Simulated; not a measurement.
Computed with an electronic-structure code, DFT PBE, scalar-relativistic, plane waves, PAW. All cells share a 420 eV cutoff and Γ-centred k meshes spaced at most about 0.3 Å⁻¹ (about 0.25 or finer for metals, 2π included). No spin polarisation.

These are static total energies at zero pressure.

Question: Order these relaxed structures of La2Zr3O by energy, lowest first, with the energy over the lowest of them.
A.

```xyz
6
Lattice="3.2362 1.8684 3.7153 -3.2362 1.8684 3.7153 0.0000 -3.7369 3.7153" Properties=species:S:1:pos:R:3 pbc="T T T"
La    0.0000    0.0000    6.9852
La    0.0000    0.0000    4.1607
Zr   -1.6181    0.9342    1.8576
Zr    1.6181    0.9342    1.8576
Zr    0.0000   -1.8684    1.8576
O     0.0000    0.0000    0.0000
```

B.

```xyz
6
Lattice="5.4414 0.0000 0.0000 -2.7207 4.7124 0.0000 0.0000 0.0000 6.2569" Properties=species:S:1:pos:R:3 pbc="T T T"
La    0.0000    3.1416    3.1284
La    2.7207    1.5708    3.1284
Zr    2.7207    0.0000    0.0000
Zr   -1.3604    2.3562    0.0000
Zr    1.3604    2.3562    0.0000
O     0.0000    0.0000    0.0000
```

C.

```xyz
6
Lattice="5.4465 0.0000 0.0000 -2.7232 4.7168 0.0000 0.0000 0.0000 6.2691" Properties=species:S:1:pos:R:3 pbc="T T T"
La    0.0000    3.1445    0.0000
La    2.7232    1.5723    0.0000
Zr    2.7232    0.0000    3.1346
Zr    1.3616    2.3584    3.1346
Zr   -1.3616    2.3584    3.1346
O     0.0000    0.0000    0.0000
```

D.

```xyz
6
Lattice="4.5160 0.0000 0.0000 -2.2580 3.9110 0.0000 0.0000 0.0000 8.3422" Properties=species:S:1:pos:R:3 pbc="T T T"
La    2.2580    1.3037    2.0395
La    2.2580    1.3037    6.3027
Zr    0.0000    0.0000    4.1711
Zr    0.0000    2.6073    0.0000
Zr    0.0000    2.6073    4.1711
O     0.0000    0.0000    0.0000
```

Answer: A (0 meV/atom), D (214 meV/atom), B (503 meV/atom), C (745 meV/atom). Forms: A R-3m; D P-6m2; B P6/mmm; C P6/mmm. Counting La or Zr atoms around O (for each partner element, those within 1.25 times its shortest distance or 1.15 times the sum of covalent radii, where it is the nearest in units of that sum or under 1.3): A has O 6; D has O 9; B has O 6; C has O 6. All come from invented guesses.

Cells relaxed within their symmetry can be saddle points. Some types were kept out of the candidates beforehand, so the set may lack a known form.
